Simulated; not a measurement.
The cell is a free-standing Janus 1T monolayer of BiSCl; cell and atoms were relaxed with r2SCAN. The sheet's in-plane cell has a = 4.038 Å, b = 4.038 Å (γ = 120.0°), and its outermost atoms lie 3.17 Å apart along the normal. Bi is surrounded by 3 S at 2.73 Å and 3 Cl at 2.92 Å; S is surrounded by 3 Bi at 2.73 Å; Cl is surrounded by 3 Bi at 2.92 Å.

```yaml
crystal:
  lattice:
    - [4.03776, 0.00000, 0.00000]
    - [-2.01888, 3.49680, 0.00000]
    - [0.00000, 0.00000, 29.82202]
  atoms:
    - { symbol: Bi, position: [0.00000, 0.00000, 0.30562] }
    - { symbol: S, position: [0.33333, 0.66667, 0.35303] }
    - { symbol: Cl, position: [0.66667, 0.33333, 0.24672] }
```
Two periodic directions, a and b.

3 runs of the program on this cell differ in the functional (and in the settings that go with it). Levels are in eV from each run's valence top; v1 is the last filled band, c1 the first empty one.

Run A, mean stress -1.6 N/m (compression positive):
```
             point     v5     v3     v1    c1    c2    c3
                 Γ  -1.76  -0.96  -0.34  1.64  3.23  3.23
                 M  -2.76  -1.25  -0.74  2.71  4.31  4.58
                 K  -3.32  -1.54  -0.28  3.83  4.23  4.58
(-0.109, 0.214, 0)  -2.49  -1.26   0.00  2.57  3.18  3.77
```

Run B, mean stress -0.3 N/m (compression positive):
```
             point     v5     v3     v1    c1    c2    c3
                 Γ  -2.20  -1.15  -0.35  3.21  4.81  4.81
                 M  -3.19  -1.55  -0.82  4.29  5.99  6.30
                 K  -3.81  -1.88  -0.32  5.48  5.94  6.33
(-0.109, 0.214, 0)  -2.90  -1.57   0.00  4.16  4.78  5.41
```

Run C, mean stress 0.0 N/m (compression positive):
```
             point     v5     v3     v1    c1    c2    c3
                 Γ  -1.94  -1.08  -0.32  2.14  3.61  3.61
                 M  -2.90  -1.40  -0.74  3.16  4.73  5.06
                 K  -3.43  -1.69  -0.29  4.27  4.72  5.04
(-0.109, 0.214, 0)  -2.62  -1.39   0.00  3.03  3.62  4.18
```

Q: Match the runs to LDA, r2SCAN, PBE0.

A: A is LDA, B is PBE0, C is r2SCAN. In order of the gap: LDA 1.64, r2SCAN 2.14, PBE0 3.21 eV.

These are computed values for a spin-unpolarised cell that may be hypothetical; none is a measurement.

Spin-orbit coupling is left out; in compounds of Pb, Bi, Tl or Hg it can lower a gap by up to about 1 eV, split its edges or invert the bands.

The program warns that its thresholds are loose for a hybrid's stress.

Where an edge lies off the special points, it is a point of the mesh or the k point where a search put PBE's edge or least direct gap, reused for the other functionals, whose own edges may lie a little apart.

Coordinates of k points refer to the reciprocal vectors of the primitive cell of the runs.

The meshes of the hybrids are coarse, so their gaps aren't converged to the digits shown.

For some runs the program warns that the potential is rough where the density is thin, which bears on empty states near the vacuum.

Wall-clock times with 3 atoms in the input: LDA single point, 14 s; PBE band structure, 16 s; r2SCAN single point, 33 s; PBE relaxation, 59 s; r2SCAN relaxation, 65 s; PBE0 single point, 8.5 min. They ran on 4 threads of Intel Xeon at 2.5 GHz (Skylake/Cascade Lake). Launch command: `dft run input.yaml --threads 4 --pin off --max-ram 5529MiB --backend cpu --events-out ev --progress --plain --runs-dir out`. This isn't a like-for-like benchmark. The hosts were shared, and the program was a development build.
